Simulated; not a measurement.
# Sb started on a Pb site in rocksalt PbS, 64 atoms, charge −1

These are results of DFT, PBEsol, PAW, plane waves, not measurements.

Input file:

```yaml
crystal:
  lattice:
    - [11.800000, 0.000000, 0.000000]
    - [0.000000, 11.800000, 0.000000]
    - [0.000000, 0.000000, 11.800000]
  atoms:
    - { symbol: S, position: [0.250237, 0.999977, 0.999398] }
    - { symbol: S, position: [0.248211, 0.001441, 0.498067] }
    - { symbol: S, position: [0.250019, 0.499452, 0.001581] }
    - { symbol: S, position: [0.249478, 0.502753, 0.499640] }
    - { symbol: S, position: [0.750076, 0.000960, 0.995693] }
    - { symbol: S, position: [0.750521, 0.997890, 0.502600] }
    - { symbol: S, position: [0.749735, 0.498696, 0.999505] }
    - { symbol: S, position: [0.746746, 0.500204, 0.499103] }
    - { symbol: S, position: [0.000523, 0.247939, 0.000196] }
    - { symbol: S, position: [0.000495, 0.251672, 0.499178] }
    - { symbol: S, position: [0.000285, 0.751070, 0.998342] }
    - { symbol: S, position: [0.000666, 0.748471, 0.501521] }
    - { symbol: S, position: [0.498969, 0.248482, 0.998993] }
    - { symbol: S, position: [0.497605, 0.250822, 0.500100] }
    - { symbol: S, position: [0.502799, 0.750098, 0.001848] }
    - { symbol: S, position: [0.499733, 0.751771, 0.502006] }
    - { symbol: S, position: [0.997580, 0.998323, 0.251409] }
    - { symbol: S, position: [0.999868, 0.000849, 0.749275] }
    - { symbol: S, position: [0.002738, 0.499205, 0.249564] }
    - { symbol: S, position: [0.999172, 0.500228, 0.748403] }
    - { symbol: S, position: [0.500473, 0.997666, 0.252059] }
    - { symbol: S, position: [0.498546, 0.002304, 0.748228] }
    - { symbol: S, position: [0.500829, 0.499893, 0.250107] }
    - { symbol: S, position: [0.503650, 0.501528, 0.752415] }
    - { symbol: S, position: [0.248853, 0.252855, 0.248687] }
    - { symbol: S, position: [0.248737, 0.248206, 0.751977] }
    - { symbol: S, position: [0.250018, 0.750474, 0.250313] }
    - { symbol: S, position: [0.251378, 0.746943, 0.748969] }
    - { symbol: S, position: [0.747942, 0.251889, 0.249794] }
    - { symbol: S, position: [0.750632, 0.251279, 0.749665] }
    - { symbol: S, position: [0.748772, 0.750403, 0.248764] }
    - { symbol: S, position: [0.748996, 0.753863, 0.752800] }
    - { symbol: Pb, position: [0.000074, 0.995123, 0.998237] }
    - { symbol: Pb, position: [0.998604, 0.997467, 0.498418] }
    - { symbol: Pb, position: [0.999069, 0.498577, 0.998939] }
    - { symbol: Pb, position: [0.998325, 0.497947, 0.497746] }
    - { symbol: Pb, position: [0.500240, 0.997177, 0.000279] }
    - { symbol: Pb, position: [0.498983, 0.000287, 0.497834] }
    - { symbol: Pb, position: [0.497349, 0.497800, 0.001506] }
    - { symbol: Pb, position: [0.251002, 0.249620, 0.998609] }
    - { symbol: Pb, position: [0.250414, 0.247153, 0.499113] }
    - { symbol: Pb, position: [0.250514, 0.746512, 0.001181] }
    - { symbol: Pb, position: [0.250870, 0.750160, 0.495594] }
    - { symbol: Pb, position: [0.749349, 0.248857, 0.001163] }
    - { symbol: Pb, position: [0.754317, 0.247458, 0.501676] }
    - { symbol: Pb, position: [0.746969, 0.748075, 0.999091] }
    - { symbol: Pb, position: [0.749436, 0.752734, 0.500859] }
    - { symbol: Pb, position: [0.248938, 0.000521, 0.250063] }
    - { symbol: Pb, position: [0.249569, 0.000174, 0.748110] }
    - { symbol: Pb, position: [0.248048, 0.501090, 0.252759] }
    - { symbol: Pb, position: [0.247090, 0.498189, 0.751234] }
    - { symbol: Pb, position: [0.751073, 0.997987, 0.250557] }
    - { symbol: Pb, position: [0.750625, 0.001463, 0.749669] }
    - { symbol: Pb, position: [0.747806, 0.497231, 0.247681] }
    - { symbol: Pb, position: [0.752323, 0.499790, 0.747060] }
    - { symbol: Pb, position: [0.001605, 0.249597, 0.249551] }
    - { symbol: Pb, position: [0.997046, 0.250107, 0.750344] }
    - { symbol: Pb, position: [0.001825, 0.750895, 0.250372] }
    - { symbol: Pb, position: [0.000373, 0.750463, 0.748237] }
    - { symbol: Pb, position: [0.499509, 0.249336, 0.249490] }
    - { symbol: Pb, position: [0.499325, 0.248800, 0.749337] }
    - { symbol: Pb, position: [0.499952, 0.749320, 0.251307] }
    - { symbol: Pb, position: [0.501488, 0.750536, 0.751572] }
    - { symbol: Sb, position: [0.498799, 0.503424, 0.501298] }
  symmetry: { detect: false }
kpoints:
  mp_grid: { grid: [1, 1, 1], shift: [0.25, 0.25, 0.25] }
hamiltonian:
  xc: pbesol
total_charge: -1
scf:
  occupations: { method: fermi_dirac, width: 0.01 }
relax:
  f_tol: 0.03
  max_steps: 80
  escape_saddle: false
  adjacent_minimum: "off"
output:
  forces: true
  eigenvalues: true
  populations: true
  charged_corrections: { epsilon: 170 }
```

Started with:

```sh
dft run in.yaml --threads 8 --pin off --max-ram 118750MiB --runs-dir r --events-out ev --progress --plain --backend cuda --devices 0, --max-vram 170GiB
```

Output (machine lines and repeated set-up lines are left out; […] marks rows cut from tables):

```
Pseudopotentials: kind: paw
Functional definition: PBEsol
  exchange = pbesol_x
  correlation = pbesol_c
Crystal: 64 atoms, lattice volume = 1643.032 Å³
Basis set: ecut = 420 eV, 31967 PW (Γ), exchange–correlation on 160×160×160 points (8 copies of the dense FFT grid, shifted against one another)
Bands: 386, of which v1, the nominal top of the filled ones, is band 321 counted from 1 (320 counted from 0)
Symmetry: 1 space group operations
k-points: 1
Non-local potential: S, projectors of the file, l = 0: 2, l = 1: 2, l = 2: 2
Non-local potential: Pb, projectors of the file, l = 0: 2, l = 1: 2, l = 2: 2, l = 3: 2
Non-local potential: Sb, projectors of the file, l = 0: 2, l = 1: 2, l = 2: 2, l = 3: 2
PAW form: soft (Blöchl's): semilocal exchange-correlation on the pseudo side does not see the compensation charge
[…]
Initial density: superposition of atomic densities (neutral atoms scaled as one to the charged cell's electrons: chi_scale 0, normalization atom), corrected by the library's trained network
Initial wavefunctions: pseudopotential atomic-orbital guess
Functional: x = pbesol(κ = 0.804, μ = 0.12345679012345678), c = pbesol(β = 0.046)
SCF iter   1: F=—  HF=-399152.338282 eV  |F-HF|=—  |Δ(HF+E_count)|=         —  Δρ=6.24e-3  dr2=1.02e0  ethr=1.77e-3  ⟨swp⟩=6.0  Hψ=1659  notcnv=0  defer=31
[…]
SCF iter   2: F=—  HF=-399152.078697 eV  |F-HF|=—  |Δ(HF+E_count)|=   2.60e-1  Δρ=2.65e-3  dr2=1.98e-1  ethr=1.58e-4  ⟨swp⟩=3.0  Hψ=769  notcnv=0  defer=57
[…]
SCF 1 converged in 7 iterations: F = -399152.027423 eV  dr2 = 1.15e-5
[…]
relax step   1: F+E_penalty+E_count = -399152.02742270 eV  Δ(F+E_penalty+E_count) = +0.000e0 eV  max|allowed force component| = 4.902e-1 eV/Å  Δτ_max = 0.0000 Å  (7 SCF iters, dr2 threshold 2.25e-5 eV, accepted)
Initial density: handed on by an earlier stage of this run
Initial wavefunctions: those handed on with the density
[…]
[…]
SCF 2 converged in 7 iterations: F = -399152.293295 eV  dr2 = 3.86e-6
relax step   2: F+E_penalty+E_count = -399152.29329481 eV  Δ(F+E_penalty+E_count) = -2.659e-1 eV  max|allowed force component| = 2.007e-1 eV/Å  Δτ_max = 0.1912 Å  (7 SCF iters, dr2 threshold 1.50e-5 eV, accepted)
[…]
relax step   3: F+E_penalty+E_count = -399152.34959821 eV  Δ(F+E_penalty+E_count) = -5.630e-2 eV  max|allowed force component| = 7.958e-2 eV/Å  Δτ_max = 0.0417 Å  (6 SCF iters, dr2 threshold 2.52e-6 eV, accepted)
[…]
relax step   4: F+E_penalty+E_count = -399152.25310387 eV  Δ(F+E_penalty+E_count) = +9.649e-2 eV  max|allowed force component| = 1.644e-1 eV/Å  Δτ_max = 0.1798 Å  (8 SCF iters, dr2 threshold 9.95e-7 eV, rejected (line search))
[…]
relax step   5: F+E_penalty+E_count = -399152.38691073 eV  Δ(F+E_penalty+E_count) = -3.731e-2 eV  max|allowed force component| = 8.725e-2 eV/Å  Δτ_max = 0.0543 Å  (9 SCF iters, accepted)
[…]
relax step   6: F+E_penalty+E_count = -399152.39725860 eV  Δ(F+E_penalty+E_count) = -1.035e-2 eV  max|allowed force component| = 1.095e-1 eV/Å  Δτ_max = 0.0970 Å  (7 SCF iters, dr2 threshold 1.20e-6 eV, accepted)
preconditioner: auto → Resta (q_TF=auto, 2.333 Å⁻¹)  ε∞=3.8  [insulator: Δε(μ)=0.221 eV  Ē_g=13.837 eV  σ=0.010 eV  W_gap=1.00  n_scr=364 (ndim 8)  ℏωp=23.0 eV  f_vac=0.000  D(μ)=0.01/eV (n_scr^D=0)  ε∞_Penn≈3.8]
relax step   7: F+E_penalty+E_count = -399152.41778411 eV  Δ(F+E_penalty+E_count) = -2.053e-2 eV  max|allowed force component| = 1.180e-1 eV/Å  Δτ_max = 0.1165 Å  (6 SCF iters, dr2 threshold 1.20e-5 eV, accepted)
preconditioner: auto → Resta (q_TF=auto, 2.333 Å⁻¹)  ε∞=3.8  [insulator: Δε(μ)=0.251 eV  Ē_g=13.835 eV  σ=0.010 eV  W_gap=1.00  n_scr=364 (ndim 8)  ℏωp=23.0 eV  f_vac=0.000  D(μ)=0.00/eV (n_scr^D=0)  ε∞_Penn≈3.8]
[…]
SCF 8 converged in 5 iterations: F = -399152.426855 eV  dr2 = 5.46e-6
relax step   8: F+E_penalty+E_count = -399152.42685496 eV  Δ(F+E_penalty+E_count) = -9.071e-3 eV  max|allowed force component| = 7.567e-2 eV/Å  Δτ_max = 0.0531 Å  (5 SCF iters, dr2 threshold 1.39e-5 eV, accepted)
[…]
preconditioner: auto → Resta (q_TF=auto, 2.333 Å⁻¹)  ε∞=3.8  [insulator: Δε(μ)=0.254 eV  Ē_g=13.833 eV  σ=0.010 eV  W_gap=1.00  n_scr=364 (ndim 8)  ℏωp=23.0 eV  f_vac=0.000  D(μ)=0.00/eV (n_scr^D=0)  ε∞_Penn≈3.8]
[…]
SCF 9 converged in 6 iterations: F = -399152.430366 eV  dr2 = 3.84e-7
relax step   9: F+E_penalty+E_count = -399152.43036609 eV  Δ(F+E_penalty+E_count) = -3.511e-3 eV  max|allowed force component| = 4.610e-2 eV/Å  Δτ_max = 0.0391 Å  (6 SCF iters, dr2 threshold 2.35e-6 eV, accepted)
[…]
preconditioner: auto → Resta (q_TF=auto, 2.333 Å⁻¹)  ε∞=3.8  [insulator: Δε(μ)=0.251 eV  Ē_g=13.832 eV  σ=0.010 eV  W_gap=1.00  n_scr=364 (ndim 8)  ℏωp=23.0 eV  f_vac=0.000  D(μ)=0.00/eV (n_scr^D=0)  ε∞_Penn≈3.8]
[…]
SCF iter   6: F=—  HF=-399152.432112 eV  |F-HF|=—  |Δ(HF+E_count)|=   1.63e-7  Δρ=2.94e-6  dr2=1.68e-7  ethr=3.62e-10  ⟨swp⟩=2.0  Hψ=427  notcnv=0  defer=57
SCF iter   7: F=-399152.432112 eV  HF=-399152.432112 eV  |F-HF|=3.22e-8  |Δ(HF+E_count)|=   9.71e-8  Δρ=1.01e-6  dr2=5.28e-8  ethr=1.56e-11  ⟨swp⟩=11.0  Hψ=1689  notcnv=0
SCF 10 converged in 7 iterations: F = -399152.432112 eV  dr2 = 5.28e-8
relax step  10: F+E_penalty+E_count = -399152.43211162 eV  Δ(F+E_penalty+E_count) = -1.746e-3 eV  max|allowed force component| = 1.732e-2 eV/Å  Δτ_max = 0.0315 Å  (7 SCF iters, accepted)
SCF converged after 7 iterations
Free energy (F): -399152.432112 eV
Harris-Foulkes:  -399152.432112 eV  (|F-HF|=3.22e-8)
Internal energy: -399152.432110 eV  (E = F + TS)
E sigma→0 (E₀):  -399152.432111 eV
Entropy (-TS):   -0.000002 eV (-0.000 meV/atom)
Fermi energy:    9.455895 eV
--- Per-component energies (eV) ---
  E_band       = -1840.387106
  E_kinetic    = 12525.983445
  E_local      = -39358.622254  (includes V_loc(G=0)·N_el)
  E_nonlocal   = 12202.133658
  E_hartree    = 15374.940792
  E_xc         = -10026.960921
  E_vxc        = -7032.534758  (∫ρ·V_xc dr)
  E_paw        = -341047.922783  (= ΣΔE_a)
  E_vpaw       = -10927.229151  (= ΣTr[D̂ρ^β])
  E_aug_tail   = 0.001519  (compensation charges beyond the density's cutoff)
  E_ewald      = -48826.225414
  E_core_change = 4.239849  (= ΣΔE_core)
  E_smearing   = -0.000002  (= −TS)
  E_closure    = -0.000000  (closes the sum)
  E_deformation_potential = -13.977880  (in the stress; not in F)
  Σ components = -399152.432112   (vs F -399152.432112, Δ=0.00e0)
--- Forces (eV/Å), atoms counted from 1 ---
  atom   1  S     -0.00183803    -0.00304942    -0.00060937
  atom   2  S      0.00180982    -0.01011005     0.00195498
  atom   3  S      0.00013913     0.00023744     0.00295071
  atom   4  S      0.00317193    -0.00954120    -0.00161940
  atom   5  S      0.00191868    -0.00175503    -0.00096844
  atom   6  S     -0.00173104    -0.00944002    -0.00190883
  atom   7  S      0.00417194    -0.00274040    -0.00060724
  atom   8  S      0.00495565     0.00734838    -0.00623162
  atom   9  S     -0.00316516     0.00051520    -0.00456666
  atom  10  S     -0.00871403    -0.00086329    -0.00301276
  atom  11  S     -0.00123850     0.00029295    -0.00422380
  atom  12  S     -0.01106529     0.00284423    -0.00269187
  atom  13  S      0.00023854     0.00456213    -0.00358723
  atom  14  S     -0.00745508     0.00169791    -0.00803116
  atom  15  S     -0.00223833     0.00370736    -0.00326844
  atom  16  S      0.00889221     0.01732365     0.00213825
  atom  17  S      0.00120165    -0.00089855     0.00233934
  atom  18  S     -0.00082090     0.00020861    -0.00010212
  atom  19  S     -0.00176518     0.00257506     0.00447282
  atom  20  S     -0.00852218     0.00139257    -0.00056972
  atom  21  S     -0.00017228    -0.00783310     0.00672452
  atom  22  S      0.00005240    -0.00568129     0.00109485
  atom  23  S      0.00489866    -0.01068384     0.00151147
  atom  24  S      0.00668098    -0.00351591     0.00346700
  atom  25  S      0.00211266    -0.00032084    -0.00054683
  atom  26  S      0.00217130    -0.00107855    -0.00053717
  atom  27  S      0.00068504     0.00508767    -0.00086613
  atom  28  S      0.00183256     0.00406882     0.00070229
  atom  29  S      0.00128625     0.00109089     0.00033423
  atom  30  S      0.00119142     0.00025608    -0.00074195
  atom  31  S      0.00250849     0.00239999     0.00025206
  atom  32  S      0.00245975     0.00090028    -0.00281767
  atom  33  Pb    -0.00015330     0.00087796     0.00194653
  atom  34  Pb     0.00126226     0.00157717     0.00043399
  atom  35  Pb     0.00225032    -0.00126753     0.00351189
  atom  36  Pb     0.00992808    -0.00582956     0.00257705
  atom  37  Pb     0.00245917    -0.00010783     0.00379473
  atom  38  Pb    -0.00155071     0.01003645     0.00135157
  atom  39  Pb    -0.00465093    -0.00046697     0.00463947
  atom  40  Pb     0.00101898     0.00168324    -0.00076753
  atom  41  Pb     0.00506195     0.00867601    -0.00040405
  atom  42  Pb     0.00233042    -0.00065783    -0.00123522
  atom  43  Pb     0.00405054    -0.00496998    -0.00077118
  atom  44  Pb    -0.00030293    -0.00032070     0.00129519
  atom  45  Pb    -0.00000817     0.00052497    -0.00217401
  atom  46  Pb    -0.00380375     0.00624490     0.00014764
  atom  47  Pb     0.00416628     0.00526470     0.00148035
  atom  48  Pb     0.00291085     0.00010981    -0.00070323
  atom  49  Pb     0.00089275     0.00053644     0.00121545
  atom  50  Pb     0.00152288    -0.00335227     0.00218127
  atom  51  Pb     0.00737210    -0.00264507    -0.00291172
  atom  52  Pb    -0.00249146     0.00114409    -0.00355490
  atom  53  Pb    -0.00130936    -0.00057679     0.00506055
  atom  54  Pb    -0.00051702    -0.00426822    -0.00118752
  atom  55  Pb    -0.00553110    -0.00156723     0.00224176
  atom  56  Pb     0.00174752     0.00262653    -0.00105882
  atom  57  Pb     0.00341931     0.00093083     0.00084316
  atom  58  Pb     0.00305384    -0.00342891    -0.00084167
  atom  59  Pb     0.00317474    -0.00111568     0.00073572
  atom  60  Pb    -0.00468110     0.00722801     0.00154567
  atom  61  Pb    -0.00890760     0.00727026    -0.00191696
  atom  62  Pb    -0.01038192    -0.00970737     0.00381263
  atom  63  Pb    -0.00768751    -0.00048025    -0.00089903
  atom  64  Sb    -0.00828880    -0.00297210    -0.00081947
  max |Σ_I F_I| component: 9.44e-6 eV/Å
--- Charged-cell corrections in eV (Makov–Payne, q = -1.000 e, ε = 170.000) ---
  F (periodic)     = -399152.432112  (uncorrected; the corrections below are reported, never added to it)
  E_corr1          = +0.010183  (monopole, q²α_M/2εL)
  F Makov-Payne    = -399152.421928  (F + E_corr1; no measured alignment; for a localised charge, not one spread in a band: unchecked)
--- Band table (eV) ---
  k-point 0: bands = ["-20.8997", "-20.8893", "-20.8717", "-20.8246", "-20.8192", "-8.3834", "-8.3807", "-8.3741", "-8.3542", "-8.3522", "-8.3476", "-8.3395", "-8.3393", "-8.3332", "-8.3270", "-8.3235", "-8.3226", "-8.3176", "-8.3143", "-8.3090", "-8.3009", "-8.2985", "-8.2963", "-8.2958", "-8.2933", "-8.2880", "-8.2850", "-8.2821", "-8.2731", "-8.2728", "-8.2694", "-8.2679", "-8.2657", "-8.2652", …
--- Relaxed structure (10 steps of the walk, 9 accepted, 0 SCFs on fresh bases) ---
  F+E_penalty+E_count = -399152.43211162 eV   max|allowed force component| = 1.732e-2 eV/Å
  atoms:
    - { symbol: S, position: [0.24735825266492592, 0.9984103099286183, 0.9970103733374519] }
    - { symbol: S, position: [0.24582304459794552, -0.0001228729535686365, 0.4968381935925379] }
    - { symbol: S, position: [0.24629195441495533, 0.4982248731557818, -0.006265558916206877] }
    - { symbol: S, position: [0.24238650761554134, 0.5000615345169319, 0.49327678015166915] }
    - { symbol: S, position: [0.7469646594961432, -0.0032966892346586335, 0.998409326970446] }
    - { symbol: S, position: [0.7444503608971776, 0.992402029354248, 0.4984606277974267] }
    - { symbol: S, position: [0.7451206886610464, 0.4968872512418992, 0.9987212971380215] }
    - { symbol: S, position: [0.7254210156178433, 0.49166080065218837, 0.49755842904303005] }
    - { symbol: S, position: [-0.00018408037898849422, 0.24905621659189842, -0.0009067233875985424] }
    - { symbol: S, position: [0.0013707606411573442, 0.2505767671558413, 0.49903905430648604] }
    - { symbol: S, position: [-0.0010937561397012369, 0.748914086756553, 0.9990408537684554] }
    - { symbol: S, position: [-0.0019924779599734196, 0.7498160236459861, 0.4991259412817557] }
    - { symbol: S, position: [0.49975253569012756, 0.247091731087924, 0.9968877086654138] }
    - { symbol: S, position: [0.5022874127336755, 0.24787222628164596, 0.49644141275377063] }
    - { symbol: S, position: [0.49909204460534207, 0.7463975577435832, -0.0020654212871911485] }
    - { symbol: S, position: [0.4977558387999098, 0.7313431350749466, 0.4963031524377611] }
    - { symbol: S, position: [1.0016135686124579, 1.0029459282692685, 0.25288430732351214] }
    - { symbol: S, position: [1.0030594088870337, 0.0025081523973462735, 0.7524001707291068] }
    - { symbol: S, position: [0.0023077952524722086, 0.5028744774579843, 0.2546259823371744] }
    - { symbol: S, position: [1.0060228913680231, 0.5028186334451963, 0.7532313059061007] }
    - { symbol: S, position: [0.5016544290442148, 1.005444421521755, 0.2554461026350226] }
    - { symbol: S, position: [0.503388292757732, 0.0037087490776922367, 0.7539212038743247] }
    - { symbol: S, position: [0.5036654468851741, 0.5067795607201251, 0.2763891510940935] }
    - { symbol: S, position: [0.5066386326617162, 0.5042839246075601, 0.7592368182004009] }
    - { symbol: S, position: [0.25002389508588435, 0.25041621124093455, 0.2480191555375659] }
    - { symbol: S, position: [0.2509391206045019, 0.2502419214512178, 0.7479555807472514] }
    - { symbol: S, position: [0.2497095764436121, 0.7505727204958479, 0.24853703003023792] }
    - { symbol: S, position: [0.25105203452570357, 0.7499836017583238, 0.7485099453970993] }
    - { symbol: S, position: [0.750185927148068, 0.24910746551830093, 0.24890427169918125] }
    - { symbol: S, position: [0.7507911058821299, 0.24948395346196514, 0.7492999123435595] }
    - { symbol: S, position: [0.7503474703735509, 0.7495942551771899, 0.24957148618266575] }
    - { symbol: S, position: [0.7511410760136532, 0.7497781967001627, 0.7493189420185975] }
    - { symbol: Pb, position: [-0.0006098954868453958, 0.9998982129841817, 1.000382491462569] }
    - { symbol: Pb, position: [0.9998940436405419, 1.001371482817818, 0.5002117564120447] }
    - { symbol: Pb, position: [0.9994642602032977, 0.4995818440532375, 1.0004455218444634] }
    - { symbol: Pb, position: [0.99978609108927, 0.5010272734089368, 0.5010954043133721] }
    - { symbol: Pb, position: [0.4991574710233187, 0.9994661892140291, 0.0007010635377079833] }
    - { symbol: Pb, position: [0.4988955842526627, 0.0005919221090982566, 0.5013928579083381] }
    - { symbol: Pb, position: [0.49818486941942425, 0.49845623400637995, 0.0028509411602624978] }
    - { symbol: Pb, position: [0.24968878663868868, 0.24953474294507116, 0.9980385437651882] }
    - { symbol: Pb, position: [0.2509826332351435, 0.25174830556856964, 0.4977353425149065] }
    - { symbol: Pb, position: [0.2490508070558594, 0.7491892265809826, -0.001991900233101173] }
    - { symbol: Pb, position: [0.24855849207290823, 0.7500844987586917, 0.4972660856515371] }
    - { symbol: Pb, position: [0.7493524646009423, 0.24786720739460058, -0.0016133287463399443] }
    - { symbol: Pb, position: [0.7492213266078506, 0.2458251777057793, 0.49765386836017705] }
    - { symbol: Pb, position: [0.7487889564433963, 0.7476325147353376, 0.9982286111303497] }
    - { symbol: Pb, position: [0.750717825166531, 0.7487850613111993, 0.4979227082370018] }
    - { symbol: Pb, position: [0.2505280455932176, 0.0014877919376405306, 0.24958201756145862] }
    - { symbol: Pb, position: [0.2508250209241165, 0.0004862797096556297, 0.7490852019206691] }
    - { symbol: Pb, position: [0.25020613045279055, 0.5016149543677807, 0.24869704335720894] }
    - { symbol: Pb, position: [0.25196437176269865, 0.5005594825842828, 0.7482986819477166] }
    - { symbol: Pb, position: [0.7502561517030653, 0.9995874398474073, 0.24932255666210065] }
    - { symbol: Pb, position: [0.7502617531397817, -0.0007608602458412459, 0.7498538400609908] }
    - { symbol: Pb, position: [0.7515754234001121, 0.4996262087389768, 0.24813956213793023] }
    - { symbol: Pb, position: [0.7506918872031393, 0.4990844205218789, 0.751320555490874] }
    - { symbol: Pb, position: [0.0013949375312713717, 0.2516601960872353, 0.25045303288593185] }
    - { symbol: Pb, position: [1.0013197633890256, 0.2509475252150084, 0.7497296069821187] }
    - { symbol: Pb, position: [0.0006314263715783856, 0.7514729495182699, 0.24947327119397558] }
    - { symbol: Pb, position: [0.0009513972421051861, 0.7504700903908004, 0.7501009259132357] }
    - { symbol: Pb, position: [0.5016068498175947, 0.2511356557922545, 0.2500783150991174] }
    - { symbol: Pb, position: [0.5018186066169132, 0.250821599294416, 0.7498833159046865] }
    - { symbol: Pb, position: [0.5011482763640813, 0.7531835333389744, 0.24894640990674682] }
    - { symbol: Pb, position: [0.5010616156348581, 0.7494151987236042, 0.75136052360842] }
    - { symbol: Sb, position: [0.504470193387606, 0.503786486283053, 0.4983143583392192] }
--- Löwdin populations: 64 sites ---
  site symbol       q [e]
     0      S      6.4252
     1      S      6.4235
[…]
    62     Pb     13.5540
    63     Sb     14.3730
  spilling = 0.003269 (of n_electrons = 642.000000)
```

Total energies depend on the potentials used, so only differences within one code and one set of settings carry meaning.

One k point and one spin start were run, so the state needn't be the lowest, and an added charge can sit in a band of the host. Here the gap at the Fermi level is small or a level is partly filled: electrons or holes probably sit in a band, so the moment and any printed charge correction needn't be those of a localised defect.

Time: 7.3 s of wall time on one NVIDIA GB200 with 8 processor threads, on a host shared with other runs; peak host memory 2 GiB.
